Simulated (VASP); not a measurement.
**SnGe in VASP 6.6.1, single-point calculation**

INCAR

```
NSW = 0
EDIFF = 1E-7
ENCUT = 520
NELM = 120
NBANDS = 21
SIGMA = 0.02
PREC = Accurate
LREAL = .FALSE.
NELECT = 27.5
LASPH = .TRUE.
ISMEAR = -1
LWAVE = .FALSE.
ISIF = 2
LCHARG = .FALSE.
IBRION = -1
GGA = CA
```

KPOINTS

```
KPOINTS created by Atomic Simulation Environment
0
Gamma
8 8 8
0 0 0
```

POSCAR

```
Sn Ge
 1.0000000000000000
     0.0000000000000000    3.0655891980195684    3.0655891980195684
     3.0655891980195684    0.0000000000000000    3.0655891980195684
     3.0655891980195684    3.0655891980195684    0.0000000000000000
 Sn  Ge
   1   1
Cartesian
  0.0000000000000000 -0.0000000000000000 -0.0000000000000000
  1.5327945990097842  1.5327945990097842  1.5327945990097842
```

The recommended LDA PAW datasets give the neutral cell 28 valence electrons.

Command

```
mpirun -np 1 vasp_std
```

OSZICAR

```
N       E                     dE             d eps       ncg     rms          rms(c)
DAV:   1     0.208352030244E+03    0.20835E+03   -0.13820E+04  1324   0.259E+03
DAV:   2     0.204966479333E+02   -0.18786E+03   -0.18330E+03  1218   0.566E+02
DAV:   3    -0.104059255514E+02   -0.30903E+02   -0.30742E+02  1408   0.156E+02
DAV:   4    -0.116428075070E+02   -0.12369E+01   -0.12362E+01  1388   0.346E+01
DAV:   5    -0.116786083393E+02   -0.35801E-01   -0.35800E-01  1693   0.597E+00    0.291E+00
DAV:   6    -0.116836166510E+02   -0.50083E-02   -0.96644E-02  1540   0.380E+00    0.157E+00
DAV:   7    -0.116594710807E+02    0.24146E-01   -0.41690E-02  1420   0.176E+00    0.237E-01
DAV:   8    -0.116588856566E+02    0.58542E-03   -0.50423E-03  1353   0.811E-01    0.835E-02
DAV:   9    -0.116588852350E+02    0.42165E-06   -0.66502E-04  1660   0.207E-01    0.370E-02
DAV:  10    -0.116588884670E+02   -0.32320E-05   -0.90081E-05  1572   0.159E-01    0.148E-02
DAV:  11    -0.116588894382E+02   -0.97124E-06   -0.79731E-06  1506   0.356E-02    0.271E-03
DAV:  12    -0.116588894113E+02    0.26902E-07   -0.17952E-06  1547   0.162E-02    0.125E-03
DAV:  13    -0.116588894078E+02    0.35070E-08   -0.12586E-07   862   0.473E-03
   1 F= -.11658889E+02 E0= -.11657477E+02  d E =-.282388E-02
```

From OUTCAR

```
k-points           NKPTS =     29   k-points in BZ     NKDIM =     29   number of bands    NBANDS=     21

   NELECT =      27.5000    total number of electrons

   dimension x,y,z NGX =    32 NGY =   32 NGZ =   32
   dimension x,y,z NGXF=    64 NGYF=   64 NGZF=   64

  energy-cutoff  :      520.00
  volume of cell :       57.62
      direct lattice vectors                 reciprocal lattice vectors
     0.000000000  3.065589198  3.065589198    -0.163100783  0.163100783  0.163100783
     3.065589198  0.000000000  3.065589198     0.163100783 -0.163100783  0.163100783
     3.065589198  3.065589198  0.000000000     0.163100783  0.163100783 -0.163100783

 k-points in reciprocal lattice and weights: KPOINTS created by Atomic Simulation Env
   0.00000000  0.00000000  0.00000000       0.002
   0.12500000  0.00000000  0.00000000       0.016
   0.25000000  0.00000000  0.00000000       0.016
   0.37500000  0.00000000  0.00000000       0.016
   0.50000000  0.00000000  0.00000000       0.008
   0.12500000  0.12500000  0.00000000       0.012
   0.25000000  0.12500000  0.00000000       0.047
   0.37500000  0.12500000  0.00000000       0.047
   ...

 E-fermi :   3.6951

 k-point     1 :       0.0000    0.0000    0.0000
  band No.  band energies     occupation
      1     -20.0679      2.00000
      2     -20.0679      2.00000
      3     -20.0679      2.00000
      4     -20.0490      2.00000
      5     -20.0490      2.00000
      6     -16.6582      2.00000
      7     -16.6582      2.00000
      8     -16.6582      2.00000
      9     -16.6110      2.00000
     10     -16.6110      2.00000
     11      -6.5769      2.00000
     12       3.9513      0.00001
     13       4.9121      0.00000
     14       4.9121      0.00000
     15       4.9121      0.00000
     16       7.3920      0.00000
     17       7.3920      0.00000
     18       7.3920      0.00000
     19      10.8175      0.00000
     20      13.7723      0.00000
     21      13.7723      0.00000

 k-point     2 :       0.1250    0.0000    0.0000
  band No.  band energies     occupation
      1     -20.0681      2.00000
      2     -20.0681      2.00000
      3     -20.0679      2.00000
      4     -20.0487      2.00000
      5     -20.0487      2.00000
      6     -16.6592      2.00000
      7     -16.6564      2.00000
      8     -16.6564      2.00000
      9     -16.6112      2.00000
     10     -16.6112      2.00000
     11      -6.4157      2.00000
     12       2.4557      2.00000
     13       4.6376      0.00000
     14       4.6376      0.00000
     15       5.4538      0.00000
     16       7.7581      0.00000
     17       7.7581      0.00000
     18       7.9856      0.00000
     19      11.6214      0.00000
     20      12.9088      0.00000
     21      12.9088      0.00000

 ...

  Total       -5.2451809     -5.2451809     -5.2451809      0.0000000      0.0000000      0.0000000
  in kB     -145.8475657   -145.8475657   -145.8475657      0.0000000      0.0000000      0.0000000
  external PRESSURE =    -145.8475657 kB  Pullay stress =       0.0000000 kB

 POSITION                                       TOTAL-FORCE (eV/Angst)
 -----------------------------------------------------------------------------------
      0.00000      0.00000      0.00000         0.000000      0.000000      0.000000
      1.53279      1.53279      1.53279        -0.000000     -0.000000     -0.000000
 -----------------------------------------------------------------------------------
    total drift:                                0.000000      0.000000     -0.000000

  FREE ENERGIE OF THE ION-ELECTRON SYSTEM (eV)
  ---------------------------------------------------
  free  energy   TOTEN  =       -11.6588894078 eV

  energy  without entropy=      -11.6560655265  energy(sigma->0) =      -11.65747747
```

It converged. Results: pressure -14.6 GPa.

The cell is charged and sits in a uniform background.

On sound settings LDA gives a gap of -0.17 eV on its mesh and a pressure of -1.9 GPa for the intended cell.

The run took about 9.5 s on one core of a shared host (Intel Xeon 6975P-C) and held 0.17 GiB at most.
